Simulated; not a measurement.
**Polymorphs of Sn₄GeTe₂**

These are results of DFT PBE, scalar-relativistic, plane waves, PAW, not measurements. All cells share a 420 eV cutoff and Γ-centred k meshes spaced at most about 0.3 Å⁻¹ (about 0.25 or finer for metals, 2π included). No spin polarisation.

The zero of energy is the elements' standard structures at the same level; no fitted shifts are applied. The references include grey tin.

These are static total energies at zero pressure. Only the structures computed here compete, so a lower one can exist. For metals, differences of a few meV/atom aren't resolved. No dispersion correction is applied, so the spacing and binding between layers, chains or molecules are poorly described (R-3m at 31.5 Å³/atom), and this can change margins and order among such cells. Spin–orbit coupling, which can matter for Te, is left out. The zero gap of R-3m at 31.5 Å³/atom, R-3m at 30.4 Å³/atom, P-42m, I-42m may come from the functional, which often closes small gaps. The reference form of Te is held partly by dispersion forces, which this level lacks.

Invented guesses were relaxed alike, and ends that match in structure were merged. ΔE counts from the first row. Coordination counts Ge or Te atoms around Sn (for each partner element, those within 1.25 times its shortest distance or 1.15 times the sum of covalent radii, where it is the nearest in units of that sum or under 1.3; a slash parts the counts of unlike sites). The ends were matched against large subsets of the Crystallography Open Database and the Materials Project, so a missing match doesn't prove that a structure is unreported.

| # | reached from | type and space group | atoms | Å³/atom | coordination | ΔE (meV/atom) | gap on mesh (eV) | in databases |
| --- | --- | --- | --- | --- | --- | --- | --- | --- |
| 1 | a cell proposed by chemical analogy | R-3m (No. 166) | 7 | 31.5 | Sn 3 | 0 | 0.00 | no match |
| 2 | a cell proposed by chemical analogy | R-3m (No. 166) | 7 | 30.4 | Sn 3/6 | 0 | 0.00 | no match |
| 3 | Cu2HgI4 type (P-42m) | P-42m (No. 111) | 7 | 33.9 | Sn 3 | 73 | 0.00 | no match |
| 4 | ZnIn2Se4 type (I-42m) | I-42m (No. 121) | 7 | 33.7 | Sn 3 | 75 | 0.00 | no match |

The first two are tied within the noise. The first: Space group R-3m (No. 166), trigonal, a = 4.326 Å, c = 40.815 Å. Sn on its first site is surrounded by 3 Ge at 2.86 Å and 3 Sn at 3.34 Å; around Sn on its second site lie 3 Te at 2.97 Å and 3 Sn at 3.34 Å; Ge is surrounded by 6 Sn at 2.86 Å; Te has 3 Sn at 2.97 Å. Its energy over the elements is −0.06 eV/atom. Whether it is stable depends on the other phases of the system, which aren't compared here. An observed structure of this formula, if there is one, may be missing.

```cif
data_structure
_symmetry_space_group_name_H-M 'R-3m:H'
_symmetry_Int_Tables_number 166
_cell_length_a 4.3262
_cell_length_b 4.3262
_cell_length_c 40.8148
_cell_angle_alpha 90.000
_cell_angle_beta 90.000
_cell_angle_gamma 120.000
_cell_volume 661.55
loop_
_atom_site_label
_atom_site_type_symbol
_atom_site_symmetry_multiplicity
_atom_site_Wyckoff_symbol
_atom_site_fract_x
_atom_site_fract_y
_atom_site_fract_z
_atom_site_occupancy
Sn1 Sn 6 c 0.66667 0.33333 0.03400 1
Sn2 Sn 6 c 0.33333 0.66667 0.08832 1
Ge1 Ge 3 a 0.00000 0.00000 0.00000 1
Te1 Te 6 c 0.66667 0.33333 0.20559 1
```

The second: Space group R-3m (No. 166), trigonal, a = 4.352 Å, c = 38.965 Å. Around Sn on its first site lie 3 Te at 3.01 Å and 3 Sn at 3.33 Å; around Sn on its second site lie 3 Ge at 2.88 Å and 3 Te at 3.44 Å; Ge is surrounded by 6 Sn at 2.88 Å; Te has 3 Sn at 3.01 Å and 3 Sn at 3.44 Å. Counting Ge or Te atoms around Sn, the first has Sn 3 and the second has Sn 3/6. Cells relaxed within their symmetry can be saddle points.
